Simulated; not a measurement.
Method: DFT PBE, scalar-relativistic, plane waves, PAW. Settings: cutoff 420 eV, Γ-centred meshes spaced at most about 0.3 Å⁻¹, and about 0.25 Å⁻¹ or finer for metals (2π included), Gaussian smearing. No spin polarisation.

Temperature and zero-point effects are left out.

Problem. Which of these relaxed structures of SiP7 is the lowest in energy?
A.

```
CELL_PARAMETERS angstrom
4.25510 0.00000 0.00000
0.00000 3.38585 0.00000
-0.40664 0.00000 10.56873
ATOMIC_POSITIONS crystal
Si 0.07505 0.00000 0.88828
P 0.58182 0.50000 0.09411
P 0.43340 0.50000 0.88762
P 0.92926 0.00000 0.09924
P 0.58007 0.00000 0.60686
P 0.40940 0.00000 0.40202
P 0.06304 0.50000 0.40818
P 0.92796 0.50000 0.61370
```

B.

```
CELL_PARAMETERS angstrom
6.71566 0.00000 0.00000
-3.35783 5.81593 0.00000
0.00000 0.00000 8.92387
ATOMIC_POSITIONS crystal
Si 0.00000 0.00000 0.15445
Si 0.00000 0.00000 0.84555
P 0.49852 0.99705 0.81685
P 0.32489 0.16244 0.69547
P 0.00295 0.50148 0.81685
P 0.83756 0.67511 0.69547
P 0.49852 0.50148 0.81685
P 0.83756 0.16244 0.69547
P 0.33333 0.66667 0.67672
P 0.50148 0.00295 0.18315
P 0.67511 0.83756 0.30453
P 0.16244 0.83756 0.30453
P 0.50148 0.49852 0.18315
P 0.16244 0.32489 0.30453
P 0.99705 0.49852 0.18315
P 0.66667 0.33333 0.32328
```

Solution. B. The other, A, lies 11 meV/atom higher. Forms: B P-3m1; A Pm. Counting P atoms around Si (those within 1.25 times the shortest such distance or 1.15 times the sum of covalent radii): B has Si 3; A has Si 3. B and A both hold P–P nets. Both come from invented guesses. The lowest form computed isn't among them: it has space group R3m (No. 160), 16.6 Å³/atom and lies 48 meV/atom below the best shown. Even the lowest of the cells shown lies +0.08 eV/atom against the elements.

The k mesh leaves some 4 meV/atom of noise in the energy of each metallic cell. Weakly bound directions are ill-defined at this level, which has no dispersion term (P-3m1, Pm), and this can change margins and order among such cells. In Pm an odd number of electrons in the primitive cell allows no gap without spin; a larger cell or a magnetic state could open one. Cells relaxed within their symmetry can be saddle points. Some candidate types were left out of the draw beforehand, so a known form may be missing.
